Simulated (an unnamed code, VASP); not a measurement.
Two plane-wave programs on Li2H

File INCAR:

```
SYSTEM = Li2H
PREC = Accurate
ENCUT = 600
EDIFF = 1E-7
ISMEAR = 0
SIGMA = 0.1
LREAL = .FALSE.
LASPH = .TRUE.
NELM = 60
ALGO = Normal
ISIF = 3
LWAVE = .FALSE.
LCHARG = .FALSE.
GGA = PE
IBRION = 2
NSW = 90
EDIFFG = -0.04
```

File KPOINTS:

```
regular mesh
0
G
  6 6 4
  0 0 0
```

File POSCAR:

```
Li2H
1.0
    3.1939784800      0.0000000000      0.0000000000
    0.0000000000      3.1939784800      0.0000000000
    0.0000000000      0.0000000000      5.3201900300
Li H
4 2
Direct
    0.0000000000      0.0000000000      0.0000000000
    0.5000000000      0.5000000000      0.0000000000
    0.5000000000      0.0000000000      0.6700000200
    0.0000000000      0.5000000000      0.3299999800
    0.5000000000      0.0000000000      0.2649999900
    0.0000000000      0.5000000000      0.7350000100
```

Input for the unnamed code:

```yaml
crystal:
  lattice:
    - [3.19397848, 0.0, 0.0]
    - [0.0, 3.19397848, 0.0]
    - [0.0, 0.0, 5.32019003]
  atoms:
    - { symbol: Li, position: [0.0, 0.0, 0.0] }
    - { symbol: Li, position: [0.5, 0.5, 0.0] }
    - { symbol: Li, position: [0.5, 0.0, 0.67000002] }
    - { symbol: Li, position: [0.0, 0.5, 0.32999998] }
    - { symbol: H, position: [0.5, 0.0, 0.26499999] }
    - { symbol: H, position: [0.0, 0.5, 0.73500001] }
basis:
  ecutwfc: 420
kpoints:
  mp_grid: { grid: [6, 6, 4] }
hamiltonian:
  xc: pbe
scf:
  occupations: { method: gaussian, width: 0.1 }
  lower_state_search: "off"
output:
  forces: true
  stress: true
  eigenvalues: true
relax:
  adjacent_minimum: "off"
  f_tol: 0.04
  max_steps: 70
  cell: { stress_tol: 0.4 }
```

Change from the starting cell: species swapped into the Mn2As type (P4/nmm, No. 129).

Alike in both runs: task relaxation of cell and atoms; functional PBE; k mesh 6 × 6 × 4; occupations gaussian, width 0.1 eV; no spin polarisation.

```csv
,VASP,unnamed code
version,VASP 6.6.1,unnamed code
potentials or method,"VASP PAW PBE potentials, release 64 (Li_sv, H)","scalar-relativistic, plane waves, PAW"
plane-wave cutoff (eV),600,420
valence electrons in the cell,14,14
```

VASP gave:

* gap on the k mesh at the Fermi level, each at its own relaxed structure (eV): none
* relaxed volume (Å³/atom): 10.80
* relaxed cell length with the largest relative difference (Å): 3.893
* energy change over the relaxation (meV/atom): -467

**Question.** What did the unnamed code give for the same quantities?

**Answer.** gap on the k mesh at the Fermi level, each at its own relaxed structure (eV): none; relaxed volume (Å³/atom): 11.42; relaxed cell length with the largest relative difference (Å): 4.021; energy change over the relaxation (meV/atom): -483.

A gap of «none» marks a metal or a gap that the smearing closes. One of these differences is far larger than is usual between the two programs; its cause wasn't traced.

Caveats: the cutoff is under 1.25 times the usual one of these potentials, so pressure, stress and relaxed cells hold a basis-set (Pulay) error (VASP); the volume moved by over 15 % (VASP).

Cost of the runs:

|  | unnamed code | VASP |
| --- | --- | --- |
| wall time | 17 s | not given |
| run on | 1 thread | 1 core |
| processor | Arm Neoverse V2 | Intel Xeon 6975P-C (Granite Rapids) |
| launch command | `dft run input.yaml --threads 1 --pin off --max-ram 2048MiB --backend cpu --events-out ev --progress --plain --runs-dir out` | `mpirun -np 1 vasp_std > vasp.out` |

Each time is that of a single run on a host shared with other jobs, which can slow it. The unnamed code's time covers its whole relaxation, of 14 steps. The unnamed code was a development build.
